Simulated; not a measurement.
Level of theory: DFT PBE, scalar-relativistic, plane waves, PAW. Settings: cutoff 420 eV, Γ-centred meshes spaced at most about 0.3 Å⁻¹, and about 0.25 Å⁻¹ or finer for metals (2π included), Gaussian smearing. No spin polarisation.

Temperature and zero-point effects are left out.

**Question.** Which of these relaxed structures of Sn₂TeO₂ is the lowest in energy?
A.

```
Sn Te O
1.0
    -1.89901    1.89901    6.47321
     1.89901   -1.89901    6.47321
     1.89901    1.89901   -6.47321
Sn Te O
2 1 2
Direct
  0.65731 0.65731 0.00000
  0.34270 0.34270 0.00000
  0.00000 0.00000 0.00000
  0.25000 0.75000 0.50000
  0.75000 0.25000 0.50000
```

B.

```
Sn Te O
1.0
     4.08087    0.00000    0.00000
    -2.04044    3.53414    0.00000
     0.00000    0.00000    6.73775
Sn Te O
2 1 2
Direct
  0.33333 0.66667 0.29842
  0.66667 0.33333 0.70158
  0.00000 0.00000 0.00000
  0.33333 0.66667 0.61125
  0.66667 0.33333 0.38876
```

**Answer.** A. The other, B, lies 137 meV/atom higher. Forms: A I4/mmm; B P-3m1. Counting O or Te atoms around Sn (for each partner element, those within 1.25 times its shortest distance or 1.15 times the sum of covalent radii, where it is the nearest in units of that sum or under 1.3): A has Sn 8; B has Sn 7. Both come from invented guesses.

Spin–orbit coupling, which can matter for Te, is left out. Cells relaxed within their symmetry can be saddle points. Some structure types and database cells were kept out of the candidates from the start, so a known form may be missing.
